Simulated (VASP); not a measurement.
# H₂O₂: convergence, relaxation of the atoms

H₂O₂, molecule in box, 4 atoms in the cell. PBE, relaxation of the atoms; PAW potentials O, H (PBE set). VASP 6.6.1.

Wanted: energy within 1 meV/atom; two shortest distances of each atom within 0.01 Å.

POSCAR:
```
HO
1.0
   10.0000000000      0.0000000000      0.0000000000
    0.0000000000     12.0000000000      0.0000000000
    0.0000000000      0.0000000000     11.0000000000
O H
2 2
Direct
    0.4688280000      0.4608290000      0.5160910000
    0.5109160000      0.5704380000      0.5328490000
    0.5300340000      0.4147830000      0.5560150000
    0.5423620000      0.5854920000      0.4505900000
```

The series start from Force threshold EDIFFG (eV/Å): -0.02; Electronic threshold EDIFF (eV): 1e-6; Relaxation method: conjugate gradient, POTIM 0.5; Mixing and least electronic steps: default. Each series keeps the choices made before it, and each single choice may use up half of a tolerance.

## Force threshold EDIFFG (eV/Å)

| Force threshold EDIFFG (eV/Å) | Energy less reference (meV/atom) | Two shortest distances of each atom, largest deviation (Å) | Time (s) |
|---|---|---|---|
| -0.1 | 0.3 | 0.003 | 29 |
| -0.05 | 0.3 | 0.002 | 33 |
| -0.03 | 0.3 | 0.001 | 29 |
| -0.02 | 0.2 | 0.001 | 58 |
| -0.01 | 0.2 | 0.000 | 48 |
| -0.005 | 0.0 | 0.000 | 112 |
| -0.002 (reference) | 0.0 | 0.000 | 161 |

Chosen: -0.1, the loosest value from which every tighter one stays within half of the tolerance.

## Electronic threshold EDIFF (eV)

| Electronic threshold EDIFF (eV) | Energy less reference (meV/atom) | Two shortest distances of each atom, largest deviation (Å) | Time (s) |
|---|---|---|---|
| 0.001 | 0.1 | 0.001 | 12 |
| 0.0001 | 0.0 | 0.000 | 19 |
| 1e-5 | 0.0 | 0.000 | 23 |
| 1e-6 | 0.0 | 0.000 | 29 |
| 1e-7 (reference) | 0.0 | 0.000 | 29 |

Chosen: 0.001.

## Relaxation method

| Relaxation method | Energy less reference (meV/atom) | Two shortest distances of each atom, largest deviation (Å) |
|---|---|---|
| conjugate gradient, POTIM 0.5 | 0.0 | 0.000 |
| conjugate gradient, POTIM 0.2 | -0.1 | 0.003 |
| conjugate gradient, POTIM 1.0 | 0.1 | 0.004 |
| quasi-Newton, POTIM 0.5 | -0.1 | 0.004 |
| quasi-Newton, POTIM 0.3, 10 steps kept | -0.1 | 0.002 |
| quasi-Newton, POTIM 0.5, at least 5 electronic steps | -0.1 | 0.004 |
| damped dynamics, POTIM 0.2, SMASS 0.4 | -0.2 | 0.006 |
| damped dynamics, POTIM 0.4, SMASS 0.8 | no result | no result |
| velocity quench, POTIM 0.1 | 0.0 | 0.004 |

Chosen: velocity quench, POTIM 0.1; it ran faster than the first row here, though the host's load varied.

## Mixing and least electronic steps

| Mixing and least electronic steps | Energy less reference (meV/atom) | Two shortest distances of each atom, largest deviation (Å) | SCF iterations | Time (s) |
|---|---|---|---|---|
| default | 0.0 | 0.000 | 33 | 11 |
| MAXMIX 40 | 0.1 | 0.005 | 32 | 10 |
| NELMIN 4 | -0.1 | 0.001 | 44 | 15 |
| NELMIN 4, MAXMIX 40 | 0.1 | 0.005 | 36 | 13 |
| ALGO Fast | 0.1 | 0.004 | 33 | 7.0 |

Chosen: default; ALGO Fast would be accurate enough too and is faster here.

## All choices together

| Input | Energy less reference (meV/atom) | Two shortest distances of each atom, largest deviation (Å) |
|---|---|---|
| program defaults (naive) | 0.3 | 0.003 |
| chosen settings | 0.4 | 0.005 |
| reference settings throughout | 0.0 | 0.000 |

The tolerance is met.

Values of the reference run: Two shortest distances of each atom: 0.9797, 0.9797, 0.9797, 0.9797, 1.469, 1.469, 1.903, 1.903 A.

## The input

INCAR:
```
SYSTEM = HO
PREC = Normal ; ENCUT = 400
EDIFF = 0.001 ; ISMEAR = 0
SIGMA = 0.01 ; ISYM = 0
LREAL = .False. ; LASPH = .True.
NELM = 100 ; ALGO = Normal
LWAVE = .False. ; LCHARG = .False.
IBRION = 3 ; NSW = 150
ISIF = 2 ; EDIFFG = -0.1
POTIM = 0.1 ; KPAR = 1
```

KPOINTS:
```
k-points
0
Gamma
  1 1 1
```

Commands:
```
cat potpaw_PBE.64/O/POTCAR potpaw_PBE.64/H/POTCAR > POTCAR
mpirun -np 4 vasp_gam > vasp.out
```

The naive input happens to agree within the tolerance here, in 15 s.

The chosen input took VASP 6.6.1 11 s on 4 cores (Intel Xeon 6975P-C (Granite Rapids)), a shared host.

## An input that fails: ionic step far too long

What the run shows: internal error in: us.F  at line: 1398 internal ERROR SETYLM_AUG: -62 -22 40 59 -63 2 -23 If you are not a developer, you should not encounter this problem. Please submit a bug report.

Changes against the starting input:
```
- NELM = 100
- IBRION = 2
- NSW = 150
- POTIM = 0.5
+ NELM = 60
+ IBRION = 3
+ NSW = 30
+ POTIM = 5.0
+ SMASS = 0.4
```
